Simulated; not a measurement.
This is a relaxation of cell and atoms with the program on MoTe2 placed in the structure of Be2C (space group No. 225); the level of theory is PBEsol. It starts from a supercell of the PBEsol minimum, slightly strained and with each coordinate displaced at random by about 0.06 Å.

```yaml
crystal:
  lattice:
    - [0.0094897849, 3.2717076782, 3.2369473716]
    - [6.592132709, 0.0554808436, 6.4373934695]
    - [6.6544888425, 6.5692702162, -0.0068752899]
  atoms:
    - { symbol: Te, position: [0.7487037292, 0.3788600298, 0.378849889] }
    - { symbol: Te, position: [0.2713965425, 0.1274017252, 0.1113752494] }
    - { symbol: Mo, position: [-0.0003253592, 0.0021434572, -0.0013065524] }
    - { symbol: Te, position: [0.7472219832, 0.3802161736, 0.8648761033] }
    - { symbol: Te, position: [0.2483173514, 0.1267238548, 0.6327915664] }
    - { symbol: Mo, position: [0.0346250545, -0.0048805261, 0.49552288] }
    - { symbol: Te, position: [0.748564298, 0.8908269427, 0.3525220348] }
    - { symbol: Te, position: [0.2297418461, 0.6152029009, 0.1376080385] }
    - { symbol: Mo, position: [-0.0299016455, 0.5085974099, 0.0011356969] }
    - { symbol: Te, position: [0.748284367, 0.8695916402, 0.8785579189] }
    - { symbol: Te, position: [0.2547677747, 0.6354478392, 0.6189855167] }
    - { symbol: Mo, position: [0.0157431838, 0.5089940601, 0.4878969043] }
kpoints:
  mp_grid: { grid: [6, 6, 6] }
hamiltonian:
  xc: pbesol
scf:
  occupations: { method: fermi_dirac, width: 0.05 }
relax:
  f_tol: 0.01
  cell: {}
  max_steps: 120
```

The trajectory has 6 recorded frames, each with fractional positions and then forces in eV/Å along x, y and z. The last, and any step after a large change of cell, is solved on a basis re-selected at its cell; pressure is positive in compression.

Step 1: energy 0.0 meV/atom from step 1, largest force component 1.032 eV/Å, pressure +2.03 GPa; a = 4.602 Å, b = 9.214 Å, c = 9.351 Å, α = 59.15°, β = 59.98°, γ = 60.19°
```
Te 0.7487 0.3789 0.3788    -0.370   0.055  -0.143
Te 0.2714 0.1274 0.1114     0.506  -0.303  -0.387
Mo 0.9997 0.0021 0.9987    -0.308  -0.168   0.313
Te 0.7472 0.3802 0.8649     0.439   0.195   0.039
Te 0.2483 0.1267 0.6328    -0.642  -0.332   0.213
Mo 0.0346 0.9951 0.4955     0.554  -0.601  -0.127
Te 0.7486 0.8908 0.3525     0.564   1.032   0.008
Te 0.2297 0.6152 0.1376    -0.629  -0.460   0.712
Mo 0.9701 0.5086 0.0011    -0.429   0.329  -0.183
Te 0.7483 0.8696 0.8786    -0.164  -0.131   0.379
Te 0.2548 0.6354 0.6190     0.022   0.063  -0.342
Mo 0.0157 0.5090 0.4879     0.456   0.322  -0.483
```

Step 2: energy -15.4 meV/atom from step 1, largest force component 0.733 eV/Å, pressure -1.09 GPa; a = 4.644 Å, b = 9.301 Å, c = 9.367 Å, α = 59.69°, β = 60.15°, γ = 60.20°
```
Te 0.7523 0.3733 0.3750     0.449  -0.167   0.146
Te 0.2442 0.1303 0.1215    -0.469   0.217   0.117
Mo 0.0002 0.0057 0.9943    -0.047   0.022  -0.036
Te 0.7431 0.3818 0.8742    -0.624  -0.139  -0.107
Te 0.2585 0.1262 0.6168     0.665   0.217   0.086
Mo 0.0126 0.0021 0.4966     0.036  -0.052   0.003
Te 0.7565 0.8874 0.3728    -0.733  -0.219  -0.268
Te 0.2539 0.6211 0.1190     0.703   0.047  -0.012
Mo 0.9873 0.5009 0.0005    -0.049   0.087   0.103
Te 0.7631 0.8709 0.8689     0.597  -0.168   0.012
Te 0.2400 0.6344 0.6246    -0.574   0.211  -0.030
Mo 0.0055 0.5051 0.4946     0.045  -0.055  -0.014
```

Step 3: energy -29.5 meV/atom from step 1, largest force component 0.021 eV/Å, pressure +0.17 GPa; a = 4.621 Å, b = 9.274 Å, c = 9.289 Å, α = 60.03°, β = 60.05°, γ = 60.09°
```
Te 0.7522 0.3781 0.3715    -0.005  -0.011   0.001
Te 0.2511 0.1282 0.1220     0.006  -0.001  -0.001
Mo 0.0022 0.0032 0.9963    -0.001   0.007  -0.002
Te 0.7514 0.3777 0.8714    -0.019  -0.017   0.003
Te 0.2517 0.1288 0.6217     0.016  -0.002  -0.004
Mo 0.0021 0.0033 0.4966     0.005   0.004  -0.002
Te 0.7529 0.8785 0.3710    -0.019   0.000  -0.004
Te 0.2497 0.6279 0.1220     0.019  -0.008   0.014
Mo 0.9994 0.5028 0.9968     0.000   0.015   0.008
Te 0.7527 0.8778 0.8714    -0.013  -0.006  -0.001
Te 0.2502 0.6286 0.6221     0.010   0.002   0.008
Mo 0.0016 0.5043 0.4959     0.000   0.017  -0.021
```

Step 4: energy -29.6 meV/atom from step 1, largest force component 0.013 eV/Å, pressure +0.01 GPa; a = 4.620 Å, b = 9.279 Å, c = 9.288 Å, α = 60.14°, β = 60.09°, γ = 60.11°
```
Te 0.7523 0.3780 0.3712    -0.006  -0.002   0.001
Te 0.2508 0.1284 0.1222     0.005  -0.003  -0.001
Mo 0.0021 0.0032 0.9964     0.000   0.004  -0.003
Te 0.7518 0.3776 0.8711     0.002  -0.007   0.004
Te 0.2511 0.1289 0.6220    -0.002  -0.005  -0.003
Mo 0.0018 0.0034 0.4966     0.001   0.005   0.000
Te 0.7532 0.8780 0.3709     0.002  -0.002   0.000
Te 0.2496 0.6284 0.1222    -0.003  -0.006   0.005
Mo 0.0000 0.5029 0.9967     0.002   0.007   0.008
Te 0.7528 0.8777 0.8712    -0.008  -0.001   0.000
Te 0.2501 0.6287 0.6222     0.007   0.000   0.003
Mo 0.0015 0.5039 0.4962     0.000   0.010  -0.013
```

Step 5: energy -29.6 meV/atom from step 1, largest force component 0.006 eV/Å, pressure -0.01 GPa; a = 4.612 Å, b = 9.279 Å, c = 9.279 Å, α = 60.33°, β = 60.18°, γ = 60.18°
```
Te 0.7527 0.3776 0.3709     0.006   0.001   0.002
Te 0.2500 0.1290 0.1223    -0.005   0.000  -0.003
Mo 0.0017 0.0032 0.9965     0.000  -0.001  -0.001
Te 0.7527 0.3774 0.8708     0.005   0.001   0.003
Te 0.2503 0.1290 0.6222    -0.006  -0.001  -0.002
Mo 0.0016 0.0033 0.4966     0.000  -0.001   0.001
Te 0.7532 0.8775 0.3708     0.005   0.000   0.002
Te 0.2498 0.6289 0.1222    -0.006   0.000  -0.001
Mo 0.0010 0.5032 0.9966     0.001   0.000   0.001
Te 0.7529 0.8776 0.8709     0.006   0.001   0.001
Te 0.2498 0.6291 0.6223    -0.005   0.001  -0.002
Mo 0.0015 0.5033 0.4966    -0.001  -0.002  -0.001
```

Step 6: energy -29.7 meV/atom from step 1, largest force component 0.006 eV/Å, pressure -0.01 GPa; a = 4.612 Å, b = 9.279 Å, c = 9.279 Å, α = 60.33°, β = 60.18°, γ = 60.18°
```
Te 0.7527 0.3776 0.3709     0.006   0.001   0.002
Te 0.2500 0.1290 0.1223    -0.005   0.000  -0.003
Mo 0.0017 0.0032 0.9965     0.000  -0.001  -0.001
Te 0.7527 0.3774 0.8708     0.005   0.001   0.003
Te 0.2503 0.1290 0.6222    -0.006  -0.001  -0.002
Mo 0.0016 0.0033 0.4966     0.000  -0.001   0.001
Te 0.7532 0.8775 0.3708     0.005   0.000   0.002
Te 0.2498 0.6289 0.1222    -0.006   0.000  -0.001
Mo 0.0010 0.5032 0.9966     0.001   0.000   0.001
Te 0.7529 0.8776 0.8709     0.006   0.001   0.001
Te 0.2498 0.6291 0.6223    -0.005   0.001  -0.002
Mo 0.0015 0.5033 0.4966    -0.001  -0.002  -0.001
```

The walk took 5 steps and changed the volume by +1.2 %. The last SCF, on a fresh basis, lies 29.7 meV an atom below the first. Final cell: the symmetry is Immm (No. 71, orthorhombic); a = 4.612 Å, b = 4.662 Å, c = 6.563 Å in the conventional setting, 23.52 Å³ an atom. Te is surrounded by 4 Mo at 2.83–2.85 Å and 6 Te at 3.26–3.30 Å; Mo is surrounded by 8 Te at 2.83–2.85 Å.

Wall time 46 s on 1 × NVIDIA H100 80GB HBM3 with 2 threads of AMD EPYC 7R13 Processor (Zen 3) (shared host), load about 2.4 per core; peak host memory 1.5 GiB.

No spin polarisation. The prototype was imposed, so other structures may be more stable.

Overlapping bands make a metal at that level, for which these meshes are coarse; small forces, stresses and energy differences are uncertain. A small overlap in a semilocal functional can be an artefact that a hybrid or GW lifts.
